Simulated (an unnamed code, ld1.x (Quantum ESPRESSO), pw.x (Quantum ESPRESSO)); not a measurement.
# Equation-of-state test of one PAW potential (Sr (Z = 38))

```
Element                 : Sr (Z = 38)
Generator               : ld1.x (Quantum ESPRESSO) 7.5
Type                    : PAW
Functional              : PBE
Relativity              : scalar-relativistic
Frozen core             : [Ar] 3d10
Valence charge          : 10
Reference configuration : 4s2 4p6 4d0 5s2 5p0
Partial waves           : 4s (bound): rcut 2.20, rcutus 2.50 bohr; 5s (bound): rcut 2.20, rcutus 2.50 bohr; 4p (bound): rcut 2.20, rcutus 3.05 bohr; 5p (bound, empty): rcut 2.20, rcutus 3.05 bohr; 4d (bound, empty): rcut 3.20, rcutus 3.85 bohr; 4d channel at 2 Ry: rcut 3.20, rcutus 3.85 bohr
Local potential         : all-electron potential smoothed inside 3.15 bohr (lloc = -1)
Core correction         : a·sin(br)/r model core inside 1.80 bohr
Augmentation charge     : BESSEL, radius 1.65 bohr
```

Atomic tests: cutoffs needed: 15 Ry and 18 Ry (the cutoffs (Ry, on a coarse ladder) from which the occupation-weighted sum of valence levels, in a spherical-Bessel basis at the reference potential, stays within 10 and 1 mRy of its value at 400 Ry); ghost test: no extra level below or beside the all-electron valence levels (s, p, d, f tested) (spherical-Bessel basis up to 400 Ry, 20 bohr box); configuration tests: test run stopped at test 4 of 7 (negative rho), 1 before it not solved.

Crystal test: fcc Sr in pw.x 7.5, no spin, 10³ k-points, Fermi–Dirac smearing 0.01 Ry, cutoffs 40/320 Ry. The reference is all-electron LAPW (unnamed code) with the same functional, mesh and smearing; V0 and B0 come from Birch–Murnaghan fits to the pressures at five volumes. Errors are pseudo minus all-electron; Δ is the rms difference of the E(V) curves that follow from these fits, minima aligned, over ±6 % about the mean V0. Mesh and smearing are coarse, so the numbers serve the comparison and aren't converged zero-temperature values; the lattice is a test structure that the element need not adopt.

```
V (Å³/atom)  P all-electron (GPa)  P pseudo (GPa)
     52.388                  0.67            0.61
     53.766                  0.32            0.27
     55.145                  0.01           -0.04
     56.524                 -0.28           -0.32
     57.902                 -0.53           -0.57
```

All-electron: a0 = 6.043 Å (V0 = 55.17 Å³/atom), B0 = 11.8 GPa.

Pseudopotential: mean pressure error (GPa): -0.04; a0 (Å): 6.036; a0 error (%): -0.12; B0 error (%): -0.0; Δ (meV/atom): 0.5. Atomic configuration tests: test run stopped at test 4 of 7 (negative rho), 1 before it not solved.

**Question.** At the middle volume, how do free energy and pressure move when the wave cutoff is lowered (ecutrho held at 320 Ry)?

**Answer.**

```json
{"cutoff (Ry)": "18", "shift of F (meV/atom)": "+14.7", "shift of P (GPa)": "-0.02"}
{"cutoff (Ry)": "24", "shift of F (meV/atom)": "+4.1", "shift of P (GPa)": "-0.03"}
{"cutoff (Ry)": "32", "shift of F (meV/atom)": "+0.7", "shift of P (GPa)": "-0.01"}
```

The run at the middle volume (47 k-points, 18 iterations) took about 44 s on one core of a shared host (Neoverse-V1, 32 threads, 247 GiB, load 40).
